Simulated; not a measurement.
Suppose Zr3TiB4 takes space group Pmm2 (No. 25), with Zr on 1c, 1b and 1d; Ti on 1a; B on 1b, 1d, 1a and 1c. This trial cell of Zr3TiB4 was written down by chemical analogy.

Theory: DFT PBE, scalar-relativistic, plane waves, PAW. Cutoff 420 eV, Γ-centred mesh, Gaussian smearing, no spin polarisation.

Formation energies are uncorrected and refer to the elements' standard structures at the same level.

Problem. Which cell and coordinates does it relax to?

Solution.

Space group Pmm2 (No. 25). a = 3.191 Å, b = 3.475 Å, c = 9.265 Å, α = 90.00°, β = 90.00°, γ = 90.00°
```tsv
atom	site	symmetry	x	y	z
Zr	1c	mm2	0.5000	0.0000	0.1349
Zr	1b	mm2	0.0000	0.5000	0.3612
Zr	1d	mm2	0.5000	0.5000	0.6532
Ti	1a	mm2	0.0000	0.0000	0.8610
B	1b	mm2	0.0000	0.5000	0.0385
B	1d	mm2	0.5000	0.5000	0.9362
B	1a	mm2	0.0000	0.0000	0.5581
B	1c	mm2	0.5000	0.0000	0.4568
```

Zr on its first site is surrounded by 6 B at 2.52–2.53 Å, 1 B at 2.98 Å, 2 Ti at 3.00 Å and 6 Zr at 3.16–3.19 Å; around Zr on its second site lie 6 B at 2.52 Å, 1 B at 2.99 Å and 8 Zr at 3.14–3.19 Å; Ti has 6 B at 2.39–2.46 Å, 1 B at 2.81 Å and 6 Zr at 3.00–3.04 Å; around B on its first site lie 2 B at 1.86 Å, 2 Ti at 2.39 Å and 4 Zr at 2.52 Å; 4 more sites not described. Another local minimum with the same sites may exist.

Problem. And its energy and gap?

Solution. The energy over the elements is −0.70 eV/atom and the gap on the 10×10×4 mesh of the 8-atom cell is 0 eV (a metal).

The last run used Gaussian smearing of 0.10 eV. The cell is a metal run without spin, though a test with spin on the coarse mesh kept 0.3 μB a cell, so a magnetic state probably lies lower. Symmetry constrained the relaxation, so the result can be a saddle point. Another cell of the same search, in P-6m2, lies 43 meV/atom lower, so this cell isn't the stable form at this level.

Wall times with 8 atoms in the input, where recorded: PBE single point, 41 s; PBE cell relaxation (3 runs), 31 s to 2.8 min each. They ran on one thread of Intel Xeon Platinum 8488C (Sapphire Rapids). Launch command: `dft run input.yaml --threads 1 --pin off --max-ram 2560MiB --backend cpu --events-out ev --progress --plain --runs-dir out`. Each time covers all that its run computed. The hosts were shared, and the program was a development build.
